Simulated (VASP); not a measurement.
# InP in VASP: how settings move the PBE single point

Aim: see what changed inputs do to the PBE single point of zincblende InP, under -1.0 % equal strain in all directions.

The runs shown are made with VASP 6.6.1. PAW datasets, plane waves. Spin-unpolarised throughout; all numbers are computed.

**1. Starting point**

The cell comes from an earlier relaxation with r2SCAN in another program.

It is cubic, F-43m (No. 216); conventional cell a = 5.848 Å, 25.01 Å³ an atom. Around In lie 4 P at 2.53 Å; around P lie 4 In at 2.53 Å.

Structure file:

```cif
data_structure
_symmetry_space_group_name_H-M 'P 1'
_symmetry_Int_Tables_number 1
_cell_length_a 4.1355
_cell_length_b 4.1355
_cell_length_c 4.1355
_cell_angle_alpha 60.000
_cell_angle_beta 60.000
_cell_angle_gamma 60.000
_cell_volume 50.01
loop_
_atom_site_label
_atom_site_type_symbol
_atom_site_fract_x
_atom_site_fract_y
_atom_site_fract_z
_atom_site_occupancy
In1 In 0.00000 0.00000 0.00000 1
P1 P 0.25000 0.25000 0.25000 1
```

**2. Reference**

Contents of INCAR:

```
ENCUT = 520.000000
SIGMA = 0.020000
EDIFF = 1.00e-07
GGA = PE
PREC = Accurate
IBRION = -1
ISIF = 2
ISMEAR = -1
NBANDS = 16
NELM = 120
NSW = 0
LASPH = .TRUE.
LCHARG = .FALSE.
LWAVE = .FALSE.
LREAL = .FALSE.
```

Contents of KPOINTS:

```
KPOINTS created by Atomic Simulation Environment
0
Gamma
8 8 8
0 0 0
```

Contents of POSCAR:

```
In P
 1.0000000000000000
     0.0000000000000000    2.9242497584999998    2.9242497584999998
     2.9242497584999998    0.0000000000000000    2.9242497584999998
     2.9242497584999998    2.9242497584999998    0.0000000000000000
 In  P
   1   1
Cartesian
  0.0000000000000000  0.0000000000000000  0.0000000000000000
  1.4621248792499999  1.4621248792499999  1.4621248792499999
```

A file KPOINTS_OPT adds named points for the levels; it doesn't enter the self-consistent loop.

Potentials: the recommended PBE PAW datasets, 18 valence electrons.

Command:

```bash
mpirun -np 1 vasp_std
```

The closing lines of the self-consistent loop in OSZICAR:

```text
DAV:  13    -0.837364559727E+01   -0.39018E-06   -0.16112E-06  1120   0.620E-03    0.908E-03
DAV:  14    -0.837364572642E+01   -0.12915E-06   -0.19263E-07  1208   0.448E-03    0.172E-03
DAV:  15    -0.837364575195E+01   -0.25530E-07   -0.11594E-08   768   0.945E-04
   1 F= -.83736458E+01 E0= -.83736458E+01  d E =-.414646E-10
```

Run time: 30 s. Hardware: 1 MPI rank of Intel Xeon Platinum 8488C, shared host; peak memory 0.19 GiB.

It gives: energy (σ→0) -8.3736 eV, pressure 3.77 GPa, gap on the mesh 0.75 eV.

**3. Try 1**

Edit INCAR of step 2 so:

```diff
@@ -9,3 +9,2 @@
 NBANDS = 16
-NELM = 120
 NSW = 0
@@ -15 +14,3 @@
 LREAL = .FALSE.
+ISYM = 3
+NELM = 69
```

KPOINTS is that of step 2.

POSCAR is that of step 2.

Command:

```bash
mpirun -np 1 vasp_std
```

Standard output, without the iteration lines:

```text
POSCAR found type information on POSCAR InP
 POSCAR found :  2 types and       2 ions
 LDA part: xc-table for (Slater+PW92), standard interpolation
 POSCAR, INCAR and KPOINTS ok, starting setup
 FFT: planning ... GRIDC
 FFT: planning ... GRID_SOFT
 FFT: planning ... GRID
 WAVECAR not read
 entering main loop
|                     _     ____    _    _    _____     _                     |
|                    | |   | |_) | | |  | | | |  __    | |                    |
|                    |_|   |  _ <  | |  | | | | |_ |   |_|                    |
|                     _    | |_) | | |__| | | |__| |    _                     |
|                                                                             |
|                                                                             |
|     internal error in CHECK_FULL_KPOINTS: KPOINTS_FULL not properly         |
|     initialised                                                             |
|                                                                             |
|     If you are not a developer, you should not encounter this problem.      |
|     Please submit a bug report.                                             |
|                                                                             |
 -----------------------------------------------------------------------------

1
```

OSZICAR:

```text
N       E                     dE             d eps       ncg     rms          rms(c)
DAV:   1     0.112402163328E+03    0.11240E+03   -0.86086E+03   928   0.127E+03
DAV:   2    -0.139360856050E+01   -0.11380E+03   -0.10892E+03  1048   0.296E+02
DAV:   3    -0.859555375649E+01   -0.72019E+01   -0.71710E+01  1192   0.741E+01
DAV:   4    -0.879024965181E+01   -0.19470E+00   -0.19464E+00  1232   0.131E+01
DAV:   5    -0.879883916499E+01   -0.85895E-02   -0.85893E-02  1336   0.232E+00
```

It took 8.9 s on 1 MPI rank of Intel Xeon Platinum 8488C, shared host; peak memory 0.15 GiB.

Changed: ISYM = 3, NELM = 69. VASP stops with an error.

**4. Try 2**

Edit INCAR of step 2 so:

```diff
@@ -9,3 +9,2 @@
 NBANDS = 16
-NELM = 120
 NSW = 0
@@ -15 +14,5 @@
 LREAL = .FALSE.
+NELM = 63
+IMIX = 1
+AMIX = 2.0
+BMIX = 0.0001
```

KPOINTS is that of step 2.

POSCAR is that of step 2.

Command:

```bash
mpirun -np 1 vasp_std
```

Printed to the terminal (iteration lines stand in OSZICAR):

```text
POSCAR found type information on POSCAR InP
 POSCAR found :  2 types and       2 ions
 LDA part: xc-table for (Slater+PW92), standard interpolation
 POSCAR, INCAR and KPOINTS ok, starting setup
 FFT: planning ... GRIDC
 FFT: planning ... GRID_SOFT
 FFT: planning ... GRID
 WAVECAR not read
 entering main loop
 -----------------------------------------------------------------------------
|                                                                             |
|     EEEEEEE  RRRRRR   RRRRRR   OOOOOOO  RRRRRR      ###     ###     ###     |
|     E        R     R  R     R  O     O  R     R     ###     ###     ###     |
|     E        R     R  R     R  O     O  R     R     ###     ###     ###     |
|     EEEEE    RRRRRR   RRRRRR   O     O  RRRRRR       #       #       #      |
|     E        R   R    R   R    O     O  R   R                               |
|     E        R    R   R    R   O     O  R    R      ###     ###     ###     |
|     EEEEEEE  R     R  R     R  OOOOOOO  R     R     ###     ###     ###     |
|                                                                             |
|     ERROR FEXCP: supplied Exchange-correletion table                        |
|      is too small, maximal index : 4286                                     |
|                                                                             |
|       ---->  I REFUSE TO CONTINUE WITH THIS SICK JOB ... BYE!!! <----       |
|                                                                             |
 -----------------------------------------------------------------------------

1
```

OSZICAR:

```text
N       E                     dE             d eps       ncg     rms          rms(c)
DAV:   1     0.112402163328E+03    0.11240E+03   -0.86086E+03   928   0.127E+03
DAV:   2    -0.139360856050E+01   -0.11380E+03   -0.10892E+03  1048   0.296E+02
DAV:   3    -0.859555375649E+01   -0.72019E+01   -0.71710E+01  1192   0.741E+01
DAV:   4    -0.879024965181E+01   -0.19470E+00   -0.19464E+00  1232   0.131E+01
DAV:   5    -0.879883916499E+01   -0.85895E-02   -0.85893E-02  1336   0.232E+00    0.574E+00
DAV:   6    -0.136870694579E+02   -0.48882E+01   -0.24499E+01  1464   0.804E+01    0.101E+01
DAV:   7    -0.772512693442E+02   -0.63564E+02   -0.31288E+02  1472   0.184E+02    0.412E+01
DAV:   8    -0.113518594734E+04   -0.10579E+04   -0.56483E+03  1256   0.193E+03    0.101E+04
DAV:   9    -0.612727996224E+04   -0.49921E+04   -0.44554E+04  1408   0.142E+03    0.202E+04
DAV:  10    -0.180443493585E+05   -0.11917E+05   -0.11041E+05  1624   0.128E+03    0.310E+04
```

Wall time 16 s (1 MPI rank of Intel Xeon Platinum 8488C, shared host); peak memory 0.18 GiB.

Changed: IMIX = 1, AMIX = 2, BMIX = 0.0001. VASP stops with an error. Its message: «ERROR FEXCP: supplied Exchange-correletion table is too small, maximal index : 4286 ---->  I REFUSE TO CONTINUE WITH THIS SICK JOB ... BYE!!! <----
»

Linear mixing with AMIX above one overshoots in every step, and BMIX near zero removes the damping of long waves.

Fix: return to the default Pulay mixing.

**5. Comparison**

| run | changed | ending | energy change (meV/atom) | pressure (GPa) | gap on the mesh (eV; negative: overlap) | electronic steps | time | usable |
| --- | --- | --- | --- | --- | --- | --- | --- | --- |
| ref. | – | converged | 0 | 3.8 | 0.75 | 15 | 30 s | yes |
| 1 | ISYM = 3, NELM = 69 | crashed | – | – | – | 5 | 8.9 s | no |
| 2 | IMIX = 1, AMIX = 2, BMIX = 0.0001 | crashed | – | – | – | 10 | 16 s | no |

Of 2 altered inputs, 2 gave no result.
